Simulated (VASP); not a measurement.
**HfTe2: single point with r2SCAN**

The system is HfTe2, a slab with vacuum.

```
Hf Te
1.0
     4.02919    0.00000    0.00000
    -2.01460    3.48938    0.00000
     0.00000    0.00000   31.35191
Hf Te
1 2
Cartesian
  0.0000 0.0000 9.0000
  0.0000 2.3263 10.7238
  2.0146 1.1631 7.2762
```

The cell was built by a generator and needn't be a form met in nature.

```json
{
 "Program": "VASP 6.6.1",
 "Task": "single point",
 "Functional": "r2SCAN",
 "Potentials or basis": "VASP PAW PBE potentials, release 64 (Hf_pv, Te)",
 "Cutoff": "520 eV",
 "k mesh": "6 × 6 × 1",
 "Occupations": "fermi-dirac, width 0.02 eV",
 "Spin": "no spin polarisation"
}
```

The largest force is 0.037 eV/Å and the band gap on the k mesh is 0.13 eV, indirect (least direct gap 0.86 eV). The ionisation potential of the upper face is 4.88 eV.

Forces on the atoms (eV/Å):
```
Hf   0.000  0.000  0.000
Te   0.000  0.000 -0.037
Te   0.000  0.000  0.037
```

Levels at points of the mesh, in eV from the valence-band top:
| k point | band 9 | band 10 | band 11 | band 12 | band 13 | band 14 |
| --- | --- | --- | --- | --- | --- | --- |
| (0.00, 0.00, 0.00) | -1.47 | 0.00 | 0.00 | 0.86 | 0.86 | 1.18 |
| (0.50, 0.00, 0.00) | -2.58 | -2.03 | -1.46 | 0.13 | 2.30 | 2.35 |

Wall time 16 min on 1 thread of Intel(R) Xeon(R) Platinum 8375C CPU @ 2.90GHz (Ice Lake) (shared host), peak memory 0.56 GiB.

Caveat: the PAW data sets were made with another functional, which shifts forces and pressure a little; spin-orbit coupling is left out, which moves the levels of the heavy elements. r2SCAN opens gaps a little over a GGA but as a rule still falls short of measured ones.
